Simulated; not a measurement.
# LaAg (Pm-3m): the equilibrium volume

At what volume is LaAg (Pm-3m) free of pressure? This structure was made by substitution into a known type, so it needn't be the compound's stable form.

Program: an electronic-structure code. Level of theory: DFT PBEsol, scalar-relativistic, plane waves, PAW. These are calculated values, not measurements.

## 1. The starting structure

Symmetry: Pm-3m, No. 221, cubic system. Conventional cell: a = 3.772 Å, b = 3.772 Å, c = 3.772 Å, α = 90.00°, β = 90.00°, γ = 90.00°. La (site symmetry m-3m) is surrounded by 8 Ag at 3.27 Å. Ag (site symmetry m-3m) is surrounded by 8 La at 3.27 Å.

Coordinates:

```cif
data_structure
_symmetry_space_group_name_H-M 'Pm-3m'
_symmetry_Int_Tables_number 221
_cell_length_a 3.7725
_cell_length_b 3.7725
_cell_length_c 3.7725
_cell_angle_alpha 90.000
_cell_angle_beta 90.000
_cell_angle_gamma 90.000
_cell_volume 53.69
loop_
_atom_site_label
_atom_site_type_symbol
_atom_site_symmetry_multiplicity
_atom_site_Wyckoff_symbol
_atom_site_fract_x
_atom_site_fract_y
_atom_site_fract_z
_atom_site_occupancy
La1 La 1 a 0.00000 0.00000 0.00000 1
Ag1 Ag 1 b 0.50000 0.50000 0.50000 1
```

## 2. The first run (PBEsol, 6×6×6 mesh)

Input file input.yaml:

```yaml
crystal:
  lattice:
    - [3.77249235, 0.0, 0.0]
    - [0.0, 3.77249235, 0.0]
    - [0.0, 0.0, 3.77249235]
  atoms:
    - { symbol: La, position: [0.0, 0.0, 0.0] }
    - { symbol: Ag, position: [0.5, 0.5, 0.5] }
basis:
  ecutwfc: 420
kpoints:
  mp_grid: { grid: [6, 6, 6] }
hamiltonian:
  xc: pbesol
scf:
  occupations: { method: gaussian, width: 0.1 }
output:
  forces: true
  stress: true
  eigenvalues: true
```

Command:

```console
> dft run input.yaml --threads 8 --pin off --max-ram 14336MiB --backend cpu --events-out ev --progress --plain --runs-dir out
```

Log (excerpt; [...] marks lines left out):

```text
Warning: RAYON_NUM_THREADS=8 ignored (pool sized by the plan → 8); use --threads N
[...]
Pseudopotentials: kind: paw
Pseudopotential: La, paw, valence charge 11, recommended cutoff 420 eV (normal), La.paw
Pseudopotential: Ag, paw, valence charge 19, recommended cutoff 420 eV (normal), Ag.paw
Functional definition: PBEsol
[...]
Crystal: 2 atoms, lattice volume = 53.689 Å³
Basis set: ecut = 420 eV, 1021 PW (Γ), exchange–correlation on 54×54×54 points (8 copies of the dense FFT grid, shifted against one another)
Bands: 19, of which v1, the nominal top of the filled ones, is band 15 counted from 1 (14 counted from 0)
Symmetry: 48 space group operations
Space group: Pm-3m (ITA 221), of the structure as read, at distance tolerance 3.8e-5 Å
k-points: 20 of 216
[...]
SCF iter   1: F=—  HF=-13683.962387 eV  |F-HF|=—  |Δ(HF+E_count)|=         —  Δρ=5.89e-3  dr2=1.65e-2  ethr=1.77e-3  ⟨swp⟩=3.6  Hψ=1368  notcnv=0
[...]
SCF iter   6: F=-13683.958023 eV  HF=-13683.958023 eV  |F-HF|=2.60e-9  |Δ(HF+E_count)|=   3.18e-8  Δρ=6.66e-6  dr2=2.48e-8  ethr=3.33e-10  ⟨swp⟩=8.1  Hψ=1891  notcnv=0
[...]
SCF converged after 6 iterations
Free energy (F): -13683.958023 eV
[...]
E sigma→0 (E₀):  -13683.954334 eV
Entropy (-TS):   -0.007376 eV (-3.688 meV/atom)
Fermi energy:    13.153670 eV
[...]
--- Forces (eV/Å), atoms counted from 1 ---
  atom   1  La     0.00000000     0.00000000     0.00000000
  atom   2  Ag     0.00000000     0.00000000    -0.00000000
[...]
--- Stress (GPa, compression-positive) ---
       -0.423929       0.000000       0.000000
       -0.000000      -0.423929      -0.000000
        0.000000       0.000000      -0.423929
  P = ⅓ Tr σ = -0.4239 GPa (-4.239 kbar)
--- Band table (eV; the first three rows and the last of 20) ---
  k-point 0: bands = ["-79.0962", "-42.5751", "-42.5751", "-42.5751", "-19.8421", "-3.1889", "-3.1889", "-3.1889", "7.9079", "7.9079", "7.9110", "8.5644", "8.5644", "8.5644", "13.3690", "13.3690", "14.7547", "14.7547", "14.7547"]
[...]
```

Run time: 0.35 s. Hardware: 8 threads of Arm Neoverse V2, shared host; peak memory 0.31 GiB.

Result: volume 26.844 Å³/atom, pressure -0.42 GPa, a metal on this mesh.

## 3. Relaxing cell and atoms

Changes to input.yaml since step 2:

```diff
@@ -11,3 +11,3 @@
 kpoints:
-  mp_grid: { grid: [6, 6, 6] }
+  mp_grid: { grid: [8, 8, 8] }
 hamiltonian:
@@ -15,3 +15,3 @@
 scf:
-  occupations: { method: gaussian, width: 0.1 }
+  occupations: { method: gaussian, width: 0.05 }
 output:
@@ -20 +20,6 @@
   eigenvalues: true
+relax:
+  adjacent_minimum: "off"
+  f_tol: 0.005
+  max_steps: 80
+  cell: { stress_tol: 0.05 }
```

Command:

```console
> dft run input.yaml --threads 8 --pin off --max-ram 14336MiB --backend cpu --events-out ev --progress --plain --runs-dir out
```

Log:

```text
Warning: RAYON_NUM_THREADS=8 ignored (pool sized by the plan → 8); use --threads N
Engine: dft, aarch64-unknown-linux-gnu
[... 4 set-up lines as earlier in the session ...]
  exchange = pbesol_x
  correlation = pbesol_c
Crystal: 2 atoms, lattice volume = 53.689 Å³
Basis set: ecut = 420 eV, 1021 PW (Γ), exchange–correlation on 54×54×54 points (8 copies of the dense FFT grid, shifted against one another)
Bands: 19, of which v1, the nominal top of the filled ones, is band 15 counted from 1 (14 counted from 0)
[... 2 set-up lines as earlier in the session ...]
k-points: 35 of 512
Non-local potential: La, projectors of the file, l = 0: 3, l = 1: 2, l = 2: 2, l = 3: 3
Non-local potential: Ag, projectors of the file, l = 0: 3, l = 1: 2, l = 2: 2, l = 3: 1
PAW form: soft (Blöchl's): semilocal exchange-correlation on the pseudo side does not see the compensation charge
PAW frozen core: La, regenerated for the run's functional, and the local potential with it (the file was generated under x = pbe(κ = 0.804, μ = 0.2195149727645171), c = pbe(β = 0.06672455060314922))
PAW frozen core: Ag, regenerated for the run's functional, and the local potential with it (the file was generated under x = pbe(κ = 0.804, μ = 0.2195149727645171), c = pbe(β = 0.06672455060314922))
PAW one-centre angular grid: La, 590 points (default); XC on 64 Gauss nodes
PAW one-centre angular grid: Ag, 590 points (default); XC on 64 Gauss nodes
Initial density: superposition of atomic densities (neutral atoms: chi_scale 0, normalization atom), corrected by the library's trained network
Initial wavefunctions: pseudopotential atomic-orbital guess
Functional: x = pbesol(κ = 0.804, μ = 0.12345679012345678), c = pbesol(β = 0.046)
SCF iter   1: F=—  HF=-13683.986285 eV  |F-HF|=—  |Δ(HF+E_count)|=         —  Δρ=6.17e-3  dr2=1.87e-2  ethr=1.77e-3  ⟨swp⟩=3.5  Hψ=2495  notcnv=0
preconditioner: auto → Resta (q_TF=auto, 2.476 Å⁻¹)  ε∞=7.5  [insulator: Δε(μ)=0.106 eV  Ē_g=8.858 eV  σ=0.050 eV  W_gap=0.54  n_scr=18 (ndim 8)  ℏωp=22.7 eV  f_vac=0.000  D(μ)=1.00/eV (n_scr^D=6)  ε∞_Penn≈7.5]
SCF iter   2: F=—  HF=-13683.981830 eV  |F-HF|=—  |Δ(HF+E_count)|=   4.45e-3  Δρ=2.10e-3  dr2=2.71e-3  ethr=6.24e-5  ⟨swp⟩=2.0  Hψ=1479  notcnv=0
SCF iter   3: F=—  HF=-13683.981248 eV  |F-HF|=—  |Δ(HF+E_count)|=   5.83e-4  Δρ=1.23e-3  dr2=9.16e-4  ethr=9.03e-6  ⟨swp⟩=1.8  Hψ=797  notcnv=0
SCF iter   4: F=—  HF=-13683.980947 eV  |F-HF|=—  |Δ(HF+E_count)|=   3.01e-4  Δρ=1.36e-4  dr2=7.23e-6  ethr=3.05e-6  ⟨swp⟩=2.5  Hψ=1227  notcnv=0
SCF iter   5: F=—  HF=-13683.980949 eV  |F-HF|=—  |Δ(HF+E_count)|=   1.97e-6  Δρ=3.40e-5  dr2=4.30e-7  ethr=2.41e-8  ⟨swp⟩=2.0  Hψ=982  notcnv=0
SCF iter   6: F=-13683.980949 eV  HF=-13683.980949 eV  |F-HF|=6.98e-10  |Δ(HF+E_count)|=   1.13e-7  Δρ=4.53e-6  dr2=1.11e-8  ethr=3.33e-10  ⟨swp⟩=6.3  Hψ=3084  notcnv=0
SCF 1 converged in 6 iterations: F = -13683.980949 eV  dr2 = 1.11e-8
relax step   1: F+E_penalty+E_count = -13683.98094869 eV  Δ(F+E_penalty+E_count) = +0.000e0 eV  max|allowed force component| = 7.626e-30 eV/Å  Δτ_max = 0.0000 Å  P = -1.013 GPa  Ω = 53.689 Å³  (6 SCF iters, dr2 threshold 1.00e-7 eV, accepted)
Crystal: 2 atoms, lattice volume = 52.426 Å³
Initial density: handed on by an earlier stage of this run
Initial wavefunctions: those handed on with the density
iter 1 solved again at ethr=4.54e-5 eV; its pass at ethr=3.10e-3 eV (dr2=1.36e-2 eV) is discarded
SCF iter   1: F=—  HF=-13683.987061 eV  |F-HF|=—  |Δ(HF+E_count)|=         —  Δρ=3.82e-3  dr2=1.34e-2  ethr=4.54e-5  ⟨swp⟩=1.1  Hψ=4577  notcnv=0
preconditioner: auto → Resta (q_TF=auto, 2.486 Å⁻¹)  ε∞=7.7  [insulator: Δε(μ)=0.065 eV  Ē_g=8.881 eV  σ=0.050 eV  W_gap=0.64  n_scr=18 (ndim 8)  ℏωp=22.9 eV  f_vac=0.000  D(μ)=1.11/eV (n_scr^D=6)  ε∞_Penn≈7.7]
SCF iter   2: F=—  HF=-13683.984024 eV  |F-HF|=—  |Δ(HF+E_count)|=   3.04e-3  Δρ=1.47e-3  dr2=6.29e-4  ethr=4.47e-5  ⟨swp⟩=2.0  Hψ=1027  notcnv=0
SCF iter   3: F=—  HF=-13683.983837 eV  |F-HF|=—  |Δ(HF+E_count)|=   1.87e-4  Δρ=6.57e-4  dr2=2.21e-4  ethr=2.10e-6  ⟨swp⟩=2.8  Hψ=1145  notcnv=0
SCF iter   4: F=—  HF=-13683.983778 eV  |F-HF|=—  |Δ(HF+E_count)|=   5.84e-5  Δρ=3.04e-4  dr2=4.07e-5  ethr=7.37e-7  ⟨swp⟩=2.0  Hψ=876  notcnv=0
SCF iter   5: F=—  HF=-13683.983755 eV  |F-HF|=—  |Δ(HF+E_count)|=   2.39e-5  Δρ=5.92e-5  dr2=2.15e-6  ethr=1.36e-7  ⟨swp⟩=2.6  Hψ=1111  notcnv=0
SCF iter   6: F=-13683.983754 eV  HF=-13683.983754 eV  |F-HF|=2.85e-8  |Δ(HF+E_count)|=   7.55e-7  Δρ=7.21e-6  dr2=4.71e-8  ethr=6.67e-10  ⟨swp⟩=4.8  Hψ=3379  notcnv=0
SCF 2 converged in 6 iterations: F = -13683.983754 eV  dr2 = 4.71e-8
relax step   2: F+E_penalty+E_count = -13683.98375372 eV  Δ(F+E_penalty+E_count) = -2.805e-3 eV  max|allowed force component| = 1.162e-29 eV/Å  Δτ_max = 0.0000 Å  P = +0.360 GPa  Ω = 52.426 Å³  energy of the carried Pulay correction = +1.202e-4 eV  (6 SCF iters, dr2 threshold 2.00e-7 eV, accepted)
Crystal: 2 atoms, lattice volume = 52.751 Å³
iter 1 solved again at ethr=2.49e-6 eV; its pass at ethr=3.10e-3 eV (dr2=7.46e-4 eV) is discarded
SCF iter   1: F=—  HF=-13683.984306 eV  |F-HF|=—  |Δ(HF+E_count)|=         —  Δρ=9.80e-4  dr2=8.91e-4  ethr=2.49e-6  ⟨swp⟩=2.4  Hψ=4303  notcnv=0
preconditioner: auto → Kerker (q_TF=auto, 2.483 Å⁻¹)  [metal: Δε(μ)=0.043 eV  Ē_g=8.941 eV  σ=0.050 eV  W_gap=0.45  n_scr=18 (ndim 8)  ℏωp=22.9 eV  f_vac=0.000  D(μ)=1.04/eV (n_scr^D=6)]
SCF iter   2: F=—  HF=-13683.984114 eV  |F-HF|=—  |Δ(HF+E_count)|=   1.92e-4  Δρ=3.37e-4  dr2=7.23e-5  ethr=2.49e-6  ⟨swp⟩=2.0  Hψ=866  notcnv=0
SCF iter   3: F=—  HF=-13683.984083 eV  |F-HF|=—  |Δ(HF+E_count)|=   3.11e-5  Δρ=1.79e-4  dr2=2.10e-5  ethr=2.41e-7  ⟨swp⟩=1.9  Hψ=883  notcnv=0
SCF iter   4: F=—  HF=-13683.984076 eV  |F-HF|=—  |Δ(HF+E_count)|=   6.61e-6  Δρ=2.68e-5  dr2=3.10e-7  ethr=7.00e-8  ⟨swp⟩=2.1  Hψ=992  notcnv=0
SCF iter   5: F=-13683.984076 eV  HF=-13683.984076 eV  |F-HF|=1.30e-8  |Δ(HF+E_count)|=   2.45e-8  Δρ=6.41e-6  dr2=2.50e-8  ethr=6.67e-10  ⟨swp⟩=6.4  Hψ=3123  notcnv=0
SCF 3 converged in 5 iterations: F = -13683.984076 eV  dr2 = 2.50e-8
relax step   3: F+E_penalty+E_count = -13683.98407628 eV  Δ(F+E_penalty+E_count) = -3.226e-4 eV  max|allowed force component| = 2.892e-30 eV/Å  Δτ_max = 0.0000 Å  P = -0.009 GPa  Ω = 52.751 Å³  energy of the carried Pulay correction = +8.901e-5 eV  (5 SCF iters, dr2 threshold 2.00e-7 eV, accepted)
Initial wavefunctions: pseudopotential atomic-orbital guess (no wavefunctions were taken with the density)
iter 1 solved again at ethr=7.37e-9 eV; its pass at ethr=3.10e-3 eV (dr2=2.21e-6 eV) is discarded
SCF iter   1: F=—  HF=-13683.983985 eV  |F-HF|=—  |Δ(HF+E_count)|=         —  Δρ=2.81e-5  dr2=1.09e-7  ethr=7.37e-9  ⟨swp⟩=4.1  Hψ=5078  notcnv=0
preconditioner: auto → Kerker (q_TF=auto, 2.483 Å⁻¹)  [metal: Δε(μ)=0.046 eV  Ē_g=8.925 eV  σ=0.050 eV  W_gap=0.48  n_scr=18 (ndim 8)  ℏωp=22.9 eV  f_vac=0.000  D(μ)=1.05/eV (n_scr^D=6)]
SCF iter   2: F=—  HF=-13683.983979 eV  |F-HF|=—  |Δ(HF+E_count)|=   6.08e-6  Δρ=1.28e-5  dr2=2.08e-8  ethr=3.65e-10  ⟨swp⟩=2.0  Hψ=1138  notcnv=0
SCF iter   3: F=—  HF=-13683.983979 eV  |F-HF|=—  |Δ(HF+E_count)|=   3.31e-9  Δρ=5.15e-6  dr2=4.15e-9  ethr=6.92e-11  ⟨swp⟩=1.0  Hψ=665  notcnv=0
SCF iter   4: F=—  HF=-13683.983979 eV  |F-HF|=—  |Δ(HF+E_count)|=  4.27e-10  Δρ=5.92e-7  dr2=3.88e-10  ethr=1.38e-11  ⟨swp⟩=2.7  Hψ=1006  notcnv=0
SCF iter   5: F=-13683.983979 eV  HF=-13683.983979 eV  |F-HF|=7.28e-12  |Δ(HF+E_count)|=  6.55e-11  Δρ=1.40e-7  dr2=9.16e-12  ethr=1.00e-12  ⟨swp⟩=5.9  Hψ=3485  notcnv=0
SCF 4 converged in 5 iterations: F = -13683.983979 eV  dr2 = 9.16e-12
relax step   4: F+E_penalty+E_count = -13683.98397927 eV  Δ(F+E_penalty+E_count) = +9.701e-5 eV  max|allowed force component| = 3.287e-30 eV/Å  Δτ_max = 0.0000 Å  P = -0.008 GPa  Ω = 52.751 Å³  stress off target by 8.03e-3 GPa  SCF on the basis re-selected at this cell (its energy is not comparable with the rows above)  (5 SCF iters)
basis re-selected at this cell: Δ(F+E_penalty+E_count) = +9.701e-5 eV, ΔP = +0.001 GPa vs the last step (what re-selecting the basis moved, of the pressure what is left beyond the Pulay correction that the steps carried, after the strain that the cell walked since its last selection, with what the two solves' SCF thresholds leave and, on support functions, any second-order correction that the steps lacked; it is no measure of the basis error at this ecutwfc). This SCF's stress stands 8.03e-3 GPa from its target on what of the cell is left free (relax.cell.stress_tol is 5.00e-2 GPa) and its largest allowed force component is 3.29e-30 eV/Å (relax.f_tol is 5.00e-3 eV/Å): within both
SCF converged after 5 iterations
Free energy (F): -13683.983979 eV
Harris-Foulkes:  -13683.983979 eV  (|F-HF|=7.28e-12)
Internal energy: -13683.982667 eV  (E = F + TS)
E sigma→0 (E₀):  -13683.983323 eV
Entropy (-TS):   -0.001312 eV (-0.656 meV/atom)
Fermi energy:    13.512724 eV
--- Per-component energies (eV) ---
  E_band       = -336.325839
  E_kinetic    = 719.657295
  E_local      = -3280.111220  (includes V_loc(G=0)·N_el)
  E_nonlocal   = 177.799155
  E_hartree    = 1451.651060
  E_xc         = -322.340198
  E_vxc        = -381.988224  (∫ρ·V_xc dr)
  E_paw        = -9162.202687  (= ΣΔE_a)
  E_vpaw       = -474.985424  (= ΣTr[D̂ρ^β])
  E_aug_tail   = 0.000286  (compensation charges beyond the density's cutoff)
  E_ewald      = -3268.928606
  E_core_change = 0.492249  (= ΣΔE_core)
  E_smearing   = -0.001312  (= −TS)
  E_closure    = -0.000000  (closes the sum)
  Σ components = -13683.983979   (vs F -13683.983979, Δ=0.00e0)
--- Forces (eV/Å), atoms counted from 1 ---
  atom   1  La    -0.00000000    -0.00000000     0.00000000
  atom   2  Ag     0.00000000     0.00000000     0.00000000
  max |Σ_I F_I| component: 6.71e-30 eV/Å
--- Stress (GPa, compression-positive) ---
       -0.008032       0.000000       0.000000
        0.000000      -0.008032      -0.000000
        0.000000      -0.000000      -0.008032
  P = ⅓ Tr σ = -0.0080 GPa (-0.080 kbar)
--- Band table (eV; the first three rows and the last of 35) ---
  k-point 0: bands = ["-78.8610", "-42.3392", "-42.3392", "-42.3392", "-19.5243", "-2.8621", "-2.8621", "-2.8621", "8.1179", "8.1179", "8.1547", "8.8007", "8.8007", "8.8007", "13.6552", "13.6552", "15.0802", "15.0802", "15.0802"]
  k-point 1: bands = ["-78.8610", "-42.3396", "-42.3392", "-42.3392", "-19.5142", "-2.9957", "-2.8533", "-2.8533", "8.1536", "8.2240", "8.4267", "8.7973", "8.7973", "8.8087", "13.6097", "13.7785", "14.9871", "15.0744", "15.0744"]
  k-point 2: bands = ["-78.8610", "-42.3406", "-42.3391", "-42.3391", "-19.4897", "-3.3003", "-2.8321", "-2.8321", "8.2429", "8.4784", "8.7919", "8.7919", "8.8281", "9.1509", "13.4941", "13.7616", "14.8300", "15.0424", "15.0424"]
  k-point 34: bands = ["-78.8608", "-42.3416", "-42.3416", "-42.3416", "-19.3271", "-3.4558", "-3.4558", "-3.4558", "8.7499", "8.7499", "8.7499", "9.2144", "9.2144", "11.7044", "11.7044", "11.7044", "13.5624", "15.1322", "15.1322"]
--- Relaxed structure (3 steps of the walk, 3 accepted, 1 SCFs on fresh bases) ---
  F+E_penalty+E_count = -13683.98397927 eV   max|allowed force component| = 3.287e-30 eV/Å   (the final SCF, on the basis selected at the relaxed cell)
  cell:  # Å, volume = 52.7509 Å³
    - [3.750391430406368, 3.3703774026776627e-34, 1.2839532962581574e-34]
    - [4.012354050806741e-34, 3.750391430406368, 0.0]
    - [1.925929944387236e-34, 0.0, 3.750391430406368]
  atoms:
    - { symbol: La, position: [3.855483877640782e-36, 2.3930589585457978e-36, 1.3294771992651967e-37] }
    - { symbol: Ag, position: [0.5, 0.5, 0.5] }
```

Run time: 1.6 s. Hardware: 8 threads of Arm Neoverse V2, shared host; peak memory 0.32 GiB.

Relaxation path:

```
step  energy from step 1 (meV/atom)  largest force component (eV/Å)  pressure (GPa)  volume (Å³/atom)
   1                            0.0                           0.000           -1.01            26.844
   2                           -1.4                           0.000            0.36            26.213
   3                           -1.6                           0.000           -0.01            26.375
   4                           -1.5                           0.000           -0.01            26.375
```

Step 1 is the start. Step 4 repeats the geometry before it on a plane-wave basis chosen anew for the final cell, which leaves the energy as it was.

Result: volume 26.375 Å³/atom, pressure -0.01 GPa, a metal on this mesh.

## 4. The cell, before and after

The cell before and after:

| cell as typed | before | after | change |
| --- | --- | --- | --- |
| a (Å) | 3.772 | 3.750 | -0.6 % |
| b (Å) | 3.772 | 3.750 | -0.6 % |
| c (Å) | 3.772 | 3.750 | -0.6 % |
| volume (Å³/atom) | 26.844 | 26.375 | -1.7 % |
| shortest distance (Å) | 3.267 | 3.248 | -0.6 % |
| space group | Pm-3m | Pm-3m | same |

## 5. What came out

| quantity | value |
| --- | --- |
| volume | 26.375 Å³/atom |
| pressure | -0.01 GPa |
| conventional cell | a = 3.750 Å, b = 3.750 Å, c = 3.750 Å, α = 90.00°, β = 90.00°, γ = 90.00° |
| gap on the mesh | none (metal) |

In words: From the first run shown, the volume went from 26.84 to 26.38 Å³/atom (-1.7 %) in 2 runs, where the pressure is zero within 0.01 GPa.
